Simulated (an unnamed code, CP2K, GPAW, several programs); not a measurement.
## What each method gives for AlGaN2 (ordering on rocksalt)

AlGaN2 as one 4-atom ordering (R-3m) on the rocksalt lattice, relaxed with r2SCAN in the unnamed code, was computed with several methods. Space group R-3m (No. 166), trigonal; conventional cell a = 2.921 Å, c = 14.312 Å, 8.81 Å³ an atom. Al is surrounded by 6 N at 2.04 Å; Ga is surrounded by 6 N at 2.09 Å; N is surrounded by 3 Al at 2.04 Å and 3 Ga at 2.09 Å. Simulation only: spin-unpolarised, and no claim that this is the phase found in nature.

```
Al Ga N
1.0
     1.46028    0.84309    4.77069
    -1.46028    0.84309    4.77069
     0.00000   -1.68618    4.77069
Al Ga N
1 1 2
Direct
  0.00000 0.00000 0.00000
  0.50000 0.50000 0.50000
  0.25340 0.25340 0.25340
  0.74660 0.74660 0.74660
```

Gaps and times are for a single point on this cell; volume and bulk modulus come from each method's own relaxation or energy curve at fixed shape, which is too stiff where a cell has free coordinates or axes. Times are rough, from shared hosts (Arm Neoverse V1), and each method has its own mesh and cell size. A double dagger marks a value from a curve with shape and coordinates held. A star marks a curve whose lowest point is an end point. Gaps from k meshes are read at a limited set of points (mesh, symmetry points, PBE's band edges), so each method's own least gap may be somewhat smaller. Minimal bases can be far off for gaps. GLLB-SC's gap includes the derivative discontinuity. d marks a direct gap, i an indirect one (no mark: not told apart), a dash a value that wasn't computed or didn't pass its checks.

| method | kind | gap (eV) | own volume (Å³/atom) | bulk modulus (GPa) | atoms computed | processor time |
| --- | --- | --- | --- | --- | --- | --- |
| light PBE (260 eV and a coarse mesh) | light plane-wave | 2.32 i | – | – | 4 | 0.95 s |
| PBE | semilocal | 2.42 i | 9.08 | 232‡ | 4 | 5.3 s |
| r2SCAN | semilocal | 3.06 i | 8.81 | 261‡ | 4 | 12 s |
| PBE/single zeta (GPAW) | small basis | 1.20 i | – | – | 4 | – |
| GLLB-SC (GPAW) | model potential | 4.16 | – | – | 4 | – |
| PBE/SZV (CP2K) | small basis | 1.68 i | 9.66*‡ | 194*‡ | 4 | – |
| PBE/DZVP (CP2K) | small basis | 2.35 i | 9.13‡ | 225‡ | 4 | – |

Against r2SCAN (3.06 eV) and with closed or daggered gaps left aside, the nearest gap at the points sampled is that of PBE (-0.64 eV) and the farthest that of PBE/single zeta (GPAW) (-1.86 eV). r2SCAN is only a yardstick of convenience: semilocal gaps usually lie below measured ones, which GLLB-SC and hybrids aim to mend.

Volumes against r2SCAN's: PBE +3.0 %.
